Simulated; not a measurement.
Relaxing zinc (dhcp)

Theory: DFT, LDA (PW92), plane waves (420 eV) with PAW, scalar-relativistic. (PAW data from PBE, frozen cores regenerated.)

k-point mesh 13×13×4, Fermi-Dirac smearing 0.1 eV, no spin polarisation. Cell and atoms relax.

Starting structure:

```xyz
4
Lattice="2.7811 0.0000 0.0000 -1.3906 2.4085 0.0000 0.0000 0.0000 9.0831" Properties=species:S:1:pos:R:3 pbc="T T T"
Zn    0.0000    0.0000    0.0000
Zn    0.0000    0.0000    4.5416
Zn    0.0000    1.6057    2.2708
Zn    1.3906    0.8028    6.8123
```

The pressure at the start is -8.8 GPa. By how much does the volume change?

From 15.21 to 13.61 Å³ per atom, -10.6 %. The final cell has a = 2.567 Å, c = 9.537 Å (c/a = 3.715).

How much energy does the relaxation gain?

80.0 meV per atom.

Path of the relaxation (the plane waves are chosen anew near the end, which can shift the energy a little):

```
step  E − E(final) (meV/atom)  V (Å³/atom)  P (GPa)  max force (eV/Å)
   0                    80.03       15.211    -8.80             0.000
   1                    25.98       13.773    -2.11             0.000
   2                    19.27       13.307     1.26             0.000
   3                    16.13       12.802     6.50             0.000
   4                     7.81       13.193     2.47             0.000
   5                    -0.03       13.540     0.33             0.000
   6                    -0.20       13.607    -0.02             0.000
   7                     0.00       13.607    -0.04             0.000
   8                     0.00       13.606     0.00             0.000
   9                     0.00       13.606     0.00             0.000
```

Timing: the run behind this (4 atoms in its input) needed 21 s (wall time) on 2 threads of Intel Xeon 6975P-C (Granite Rapids). Command: `dft run input.yaml --threads 2 --pin off --max-ram 5120MiB --backend cpu --events-out ev --progress --plain --runs-dir out`. The host was shared, and the program was a development build.
